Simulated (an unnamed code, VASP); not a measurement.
**MoSe2 in VASP and in the unnamed code**

File INCAR:

```
ALGO = Normal
DIPOL = 0.5 0.5 0.316
EDIFF = 1E-7
ENCUT = 520
GGA = PE
IDIPOL = 3
ISIF = 2
ISMEAR = 0
LASPH = T
LCHARG = F
LDIPOL = T
LREAL = F
LWAVE = F
NBANDS = 35
NELM = 100
PREC = Accurate
SIGMA = 0.01
```

KPOINTS

```
k-points
0
Gamma
  6 6 1
```

Contents of POSCAR:

```
MoSe2
1.0
    3.3043660146      0.0000000000      0.0000000000
   -1.6521830073      2.8616649120      0.0000000000
    0.0000000000      0.0000000000     44.2954452752
Mo Se
2 4
Direct
    0.3333333333      0.6666666667      0.2420215666
    0.6666666667      0.3333333333      0.3900976011
    0.6666666667      0.3333333333      0.2794543320
    0.6666666667      0.3333333333      0.2046262436
    0.3333333333      0.6666666667      0.4274929241
    0.3333333333      0.6666666667      0.3526648357
```

Input for the unnamed code:

```yaml
crystal:
  lattice:
    - [3.3043660146, 0.0, 0.0]
    - [-1.6521830073, 2.861664912, 0.0]
    - [0.0, 0.0, 44.2954452752]
  atoms:
    - { symbol: Mo, position: [0.3333333333, 0.6666666667, 0.2420215666] }
    - { symbol: Se, position: [0.6666666667, 0.3333333333, 0.279454332] }
    - { symbol: Se, position: [0.6666666667, 0.3333333333, 0.2046262436] }
    - { symbol: Mo, position: [0.6666666667, 0.3333333333, 0.3900976011] }
    - { symbol: Se, position: [0.3333333333, 0.6666666667, 0.4274929241] }
    - { symbol: Se, position: [0.3333333333, 0.6666666667, 0.3526648357] }
  periodic: [true, true, false]
kpoints:
  mp_grid: { grid: [6, 6, 1] }
hamiltonian:
  xc: pbe
scf:
  occupations: { method: fixed }
output:
  optics:
    e_range: [0, 13]
    de: 0.05
    sigma: 0.1
    bands: { spectra_wanted_up_to: 13 }
```

Alike in both runs: task single point; functional PBE; k mesh 6 × 6 × 1; no spin polarisation.

|  | VASP | unnamed code |
| --- | --- | --- |
| version | VASP 6.6.1 | unnamed code |
| potentials or method | VASP PAW PBE potentials, release 64 (Mo_sv, Se) | plane waves, PAW |
| plane-wave cutoff (eV) | 520 | 420 |
| occupations | gaussian, width 0.01 eV | fixed |
| valence electrons in the cell | 52 | 92 |

|  | VASP | unnamed code | unnamed code less VASP |
| --- | --- | --- | --- |
| gap on the k mesh at the Fermi level (eV) | 1.25 | 1.25 | +0.003 |

The two sets of potentials don't hold the same shells in valence.

Time and hardware:

- unnamed code: 33 s of wall time on 4 threads of an Intel Xeon Platinum 8488C (Sapphire Rapids), started by `dft run input.yaml --threads 4 --pin off --max-ram 5529MiB --backend cpu --events-out ev --progress --plain --runs-dir out`.

Each run was timed once on a host shared with other jobs, which can slow it. A run may also have computed things that aren't shown. The unnamed code was a development build. These times show the scale of the cost.
